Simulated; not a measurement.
An input:

```yaml
crystal:
  lattice:
    - [3.2701314791, 0.0, 0.0]
    - [-1.6350657395, 2.8320169346, 0.0]
    - [0.0, 0.0, 5.43834408]
  atoms:
    - { symbol: Sn, position: [0.3333333333, 0.6666666667, 0.25] }
    - { symbol: Sn, position: [0.6666666667, 0.3333333333, 0.75] }
hamiltonian:
  xc: pbesol
  pseudopotentials:
    kind: paw
    paw:
      Sn: "pseudopotentials/Sn.paw"
basis:
  ecutwfc: 420
  fft_grid_basis: typed
kpoints:
  mp_grid: { grid: [12, 12, 7], shift: [0, 0, 0] }
magnetization:
  spin_polarized: false
scf:
  occupations: { method: fermi_dirac, width: 0.1 }
  lower_state_search: "off"
output:
  stress: true
```

and its output:

```
Warning: the record states the generating functional pbe (its physics header spells it `PBE`), which answers neither for hamiltonian.xc's functional nor for the pbesol family's — results may be inconsistent (PPs are generated against a specific XC)
Engine: dft, aarch64-unknown-linux-gnu
Pseudopotentials: kind: paw
Pseudopotential: Sn, paw, valence charge 14, recommended cutoff 420 eV (normal) 
Functional definition: PBEsol
  exchange = pbesol_x
  correlation = pbesol_c
Crystal: 2 atoms, lattice volume = 50.365 Å³
Basis set: ecut = 420 eV, 1003 PW (Γ)
Bands: 18, of which v1, the nominal top of the filled ones, is band 14 counted from 1 (13 counted from 0)
Symmetry: 24 space group operations
Space group: P63/mmc (ITA 194), of the structure as read, at distance tolerance 3.7e-5 Å
k-points: 76 of 1008
Non-local potential: Sn, projectors of the file, l = 0: 2, l = 1: 2, l = 2: 2, l = 3: 2
PAW form: soft (Blöchl's): semilocal exchange-correlation on the pseudo side does not see the compensation charge
PAW frozen core: Sn, regenerated for the run's functional, and the local potential with it (the file was generated under x = pbe(κ = 0.804, μ = 0.2195149727645171), c = pbe(β = 0.06672455060314922))
PAW one-centre angular grid: Sn, 590 points (default); XC on 64 Gauss nodes
Initial density: superposition of atomic densities (neutral atoms: chi_scale 0, normalization atom), corrected by the library's trained network
Initial wavefunctions: pseudopotential atomic-orbital guess
Functional: x = pbesol(κ = 0.804, μ = 0.12345679012345678), c = pbesol(β = 0.046)
SCF iter   1: F=—  HF=-11899.509865 eV  |F-HF|=—  |Δ(HF+E_count)|=         —  Δρ=2.52e-3  dr2=2.00e-3  ethr=1.77e-3  ⟨swp⟩=5.5  Hψ=6606  notcnv=0
SCF iter   2: F=—  HF=-11899.507393 eV  |F-HF|=—  |Δ(HF+E_count)|=   2.47e-3  Δρ=1.47e-3  dr2=7.05e-4  ethr=7.13e-6  ⟨swp⟩=1.6  Hψ=2105  notcnv=0
SCF iter   3: F=—  HF=-11899.507168 eV  |F-HF|=—  |Δ(HF+E_count)|=   2.25e-4  Δρ=4.44e-4  dr2=6.09e-5  ethr=2.52e-6  ⟨swp⟩=2.0  Hψ=2428  notcnv=0
SCF iter   4: F=—  HF=-11899.507155 eV  |F-HF|=—  |Δ(HF+E_count)|=   1.37e-5  Δρ=4.18e-4  dr2=5.53e-5  ethr=2.17e-7  ⟨swp⟩=2.0  Hψ=2431  notcnv=0
SCF iter   5: F=—  HF=-11899.507126 eV  |F-HF|=—  |Δ(HF+E_count)|=   2.89e-5  Δρ=2.10e-4  dr2=1.40e-5  ethr=1.97e-7  ⟨swp⟩=2.8  Hψ=2449  notcnv=0
SCF iter   6: F=—  HF=-11899.507117 eV  |F-HF|=—  |Δ(HF+E_count)|=   8.61e-6  Δρ=5.13e-5  dr2=8.56e-7  ethr=5.01e-8  ⟨swp⟩=2.0  Hψ=2195  notcnv=0
SCF iter   7: F=-11899.507116 eV  HF=-11899.507116 eV  |F-HF|=2.02e-8  |Δ(HF+E_count)|=   5.12e-7  Δρ=8.18e-6  dr2=1.81e-8  ethr=3.57e-10  ⟨swp⟩=3.0  Hψ=5581  notcnv=0
SCF 1 converged in 7 iterations: F = -11899.507116 eV  dr2 = 1.81e-8
SCF converged after 7 iterations
Free energy (F): -11899.507116 eV
Harris-Foulkes:  -11899.507116 eV  (|F-HF|=2.02e-8)
Internal energy: -11899.465600 eV  (E = F + TS)
E sigma→0 (E₀):  -11899.486358 eV
Entropy (-TS):   -0.041517 eV (-20.758 meV/atom)
Fermi energy:    11.879120 eV
--- Per-component energies (eV) ---
  E_band       = -133.701942
  E_kinetic    = 374.870335
  E_local      = -1543.178617  (includes V_loc(G=0)·N_el)
  E_nonlocal   = -61.600140
  E_hartree    = 998.409023
  E_xc         = -760.377622
  E_vxc        = -195.986399  (∫ρ·V_xc dr)
  E_paw        = -8127.288737  (= ΣΔE_a)
  E_vpaw       = -704.631655  (= ΣTr[D̂ρ^β])
  E_aug_tail   = -0.000001  (compensation charges beyond the density's cutoff)
  E_ewald      = -2780.869520
  E_core_change = 0.569680  (= ΣΔE_core)
  E_smearing   = -0.041517  (= −TS)
  E_closure    = -0.000000  (closes the sum)
  Σ components = -11899.507116   (vs F -11899.507116, Δ=0.00e0)
--- Stress (GPa, compression-positive) ---
        3.099637      -0.000000       0.000000
       -0.000000       3.099637      -0.000000
        0.000000      -0.000000       1.193068
  P = ⅓ Tr σ = 2.4641 GPa (24.641 kbar)
```

Cost: the PBEsol equation of state behind this (2 atoms in its input) needed 1.9 s of wall time on 2 threads of Arm Neoverse V1. The host was shared, so the time is rough. The program was a development build.
